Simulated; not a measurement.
This script drives the program through its Python package.

Script `run_prototypes.py`:
```python
"""Structural preference of CuAu3 among simple prototypes."""

import warnings

import dft as az
import numpy as np
import spglib


def reo3(a_site, b_site, a):
    return (
        az.Lattice.cubic(a)
        .space_group(221)
        .atom(a_site, (0, 0, 0))
        .atom(b_site, (0.5, 0, 0))
    )


def fe3al(A, B, a):
    return (
        az.Lattice.fcc(a)
        .space_group(225)
        .atom(A, (0, 0, 0))
        .atom(B, (0.5, 0.5, 0.5))
        .atom(B, (0.25, 0.25, 0.25))
        .primitive()
    )


def cu3au(a_site, b_site, a):
    return (
        az.Lattice.cubic(a)
        .space_group(221)
        .atom(a_site, (0, 0, 0))
        .atom(b_site, (0, 0.5, 0.5))
    )


def ground_state(name, crystal):
    calc = (
        crystal.calculation()
        .functional("pbesol")
        .basis(520)
        .kpoints(spacing=0.3)
        .occupations("fermi_dirac", width=0.05)
        .stress()
        .band_table()
    )
    calc = calc.relax(force_tolerance=0.01, max_steps=60, cell=True)
    return calc.run(threads=1)

def relaxed_twice(name, crystal):
    # the second pass draws mesh and plane waves anew for the relaxed cell
    first = ground_state(name, crystal)
    again = az.Crystal(lattice=az.Lattice.of(first.lattice.cell_ang))
    for site in first.report["lattice"]["sites"]:
        again = again.atom(site["symbol"], site["position_frac"])
    return ground_state(name, again)


def space_group(outcome):
    sites = outcome.report["lattice"]["sites"]
    kinds = sorted({site["symbol"] for site in sites})
    cell = (outcome.lattice.cell_ang, [site["position_frac"] for site in sites], [kinds.index(site["symbol"]) for site in sites])
    return spglib.get_spacegroup(cell, symprec=0.01)


def volume_per_atom(outcome):
    return abs(np.linalg.det(outcome.lattice.cell_ang)) / len(outcome.lattice.sites)


def pressure_gpa(outcome):
    return float(np.trace(outcome.report["stress_gpa"]) / 3)


def main() -> None:
    # starting lattice constants are rough guesses; the relaxation finds the rest
    warnings.simplefilter("ignore", az.DeckWarning)

    phases = {}
    phases["ReO3"] = reo3("Cu", "Au", 4.34)
    phases["Fe3Al"] = fe3al("Cu", "Au", 6.32)
    phases["Cu3Au"] = cu3au("Cu", "Au", 3.98)

    done = {}
    for name, crystal in phases.items():
        try:
            done[name] = relaxed_twice(name, crystal)
        except az.NonConvergedError as error:
            print(name, "did not converge:", str(error)[:120])

    energy = {name: o.report["energy_sigma0_ev"] / len(o.lattice.sites) for name, o in done.items()}
    lowest = min(energy.values())
    rows = [(name, len(o.lattice.sites), 1000 * (energy[name] - lowest), space_group(o), volume_per_atom(o), pressure_gpa(o)) for name, o in done.items()]
    rows.sort(key=lambda row: row[2])
    print("     phase       atoms  dE (meV/atom)  space group  V (A^3/atom)     P (GPa)")
    for row in rows:
        print(f"{str(row[0]):>10}  {row[1]:10d}  {row[2]:13.1f}  {str(row[3]):>11}  {row[4]:12.3f}  {row[5]:10.2f}")
    print("order:", " < ".join(row[0] for row in rows))


if __name__ == "__main__":
    main()
```

It is started by `python run_prototypes.py`. How long does it take on 1 thread of Arm Neoverse V1, with other jobs on the host, and how much memory does it need?

It took about 86 s, with a peak of 0.5 GiB, for 6 runs of the engine.

Running `python run_prototypes.py` prints:
```text
     phase       atoms  dE (meV/atom)  space group  V (A^3/atom)     P (GPa)
     Cu3Au           4            0.0  Pm-3m (221)        15.700       -0.01
     Fe3Al           4           45.2  Fm-3m (225)        15.836       -0.01
      ReO3           4         1039.6  Pm-3m (221)        26.437        0.03
order: Cu3Au < Fe3Al < ReO3
```

Caveats:
- For the metals among these phases the mesh is modest: differences between phases can be off by up to 40 meV an atom.
- Pressure is positive in compression.
- Spin-orbit coupling, which matters for elements this heavy, is left out.
- The cells are built on prototypes, so most aren't the phase found in nature. Rows bear the name of their start, and a relaxation keeps or raises the symmetry. Differences under about 40 meV an atom lie within the error of mesh and functional.
